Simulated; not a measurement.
# Al6Ni5Pd: relaxed-ion elastic tensor

All numbers below come from DFT PBE, scalar-relativistic, plane waves, PAW. Plane waves to 420 eV; Γ-centred k mesh 12×12×2; Fermi-Dirac smearing of 0.15 eV. No spin polarisation.

The cell, relaxed at this level:
```
CELL_PARAMETERS angstrom
2.91318 0.00000 0.00000
0.00000 2.91318 0.00000
0.00000 0.00000 17.72701
ATOMIC_POSITIONS crystal
Al 0.00000 0.00000 0.75700
Al 0.00000 0.00000 0.91912
Al 0.00000 0.00000 0.08088
Al 0.00000 0.00000 0.24300
Al 0.00000 0.00000 0.40496
Al 0.00000 0.00000 0.59504
Ni 0.50000 0.50000 0.83834
Ni 0.50000 0.50000 0.00000
Ni 0.50000 0.50000 0.16166
Ni 0.50000 0.50000 0.32399
Ni 0.50000 0.50000 0.67601
Pd 0.50000 0.50000 0.50000
```

It was reached by relaxing an invented guess, and it needn't be the stable form of this composition. In a metal, frequencies and elastic constants depend on the k mesh and the smearing, soft modes and shear constants most.

Q: Give the relaxed-ion elastic constants (GPa, Voigt order xx yy zz yz xz xy, on the Cartesian axes of the cell above).

A:
C11 = 200.6, C12 = 133.4, C13 = 138.6, C22 = 200.6, C23 = 138.6, C33 = 195.4, C44 = 107.2, C55 = 107.2, C66 = 106.6 GPa; the others vanish.

Q: Is the crystal stable against homogeneous strain?

A: Yes: the least eigenvalue of the tensor is 56.9 GPa.

Q: And the moduli of a polycrystal (Hill averages)?

A: B = 158 GPa, G = 65 GPa, E = 172 GPa, ν = 0.32.

The PBE elastic-constant run behind this (12 atoms in its input) needed 20 min of wall time on 4 threads of Intel Xeon at 2.5 GHz (Skylake/Cascade Lake), with a peak memory of 1.4 GiB. Command: `dft run input.yaml --threads 4 --pin off --max-ram 8192MiB --backend cpu --events-out ev --progress --plain --runs-dir out`. The host was shared with other jobs. The program was a development build.
